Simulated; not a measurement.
Structure relaxation of YRh2

Method: DFT PBE, scalar-relativistic, plane waves, PAW. Cutoff 420 eV, Γ-centred k mesh, Gaussian smearing, no spin polarisation in the final step.

YRh2 was placed on the fluorite structure type (Fm-3m, No. 225), with Y in place of Ca, Rh in place of F, at a guessed volume.

```
CELL_PARAMETERS angstrom
0.00000 2.96208 2.96208
2.96208 0.00000 2.96208
2.96208 2.96208 0.00000
ATOMIC_POSITIONS crystal
Y 0.00000 0.00000 0.00000
Rh 0.25000 0.25000 0.25000
Rh 0.75000 0.75000 0.75000
```

Cell and atoms relax at zero pressure; the relaxation can't lower the symmetry of the start. After a coarse first stage the cell is made exact in the group found at 0.06 Å.

The zero of energy is the elements' standard structures at the same level; no fitted shifts are applied.

**Question.** What does it relax into?

**Answer.** It keeps Fm-3m (No. 225). The result has the fluorite structure. Conventional cell: a = 6.291 Å. Around Y lie 8 Rh at 2.72 Å; around Rh lie 4 Y at 2.72 Å and 6 Rh at 3.15 Å.

```xyz
3
Lattice="0.0000 3.1453 3.1453 3.1453 0.0000 3.1453 3.1453 3.1453 0.0000" Properties=species:S:1:pos:R:3 pbc="T T T"
Y     0.0000    0.0000    0.0000
Rh    1.5726    1.5726    1.5726
Rh    4.7179    4.7179    4.7179
```

**Question.** What are its volume, energy, density and gap?

**Answer.** The volume per atom is 20.74 Å³. The density is 7.86 g/cm³, the energy over the elements is 0.08 eV/atom and the gap on the 12×12×12 mesh is 0 eV (a metal).

The final run used a 12×12×12 mesh on its 3-atom cell and 0.10 eV smearing. For metals, differences of a few meV/atom aren't resolved. Symmetry constrained the relaxation, so the result can be a saddle point. The steps took of the order of 21 core-seconds in all.

Cost: 3 runs of about 0.35 core-minutes in all, on Intel Xeon Platinum 8488C (Sapphire Rapids) (shared hosts).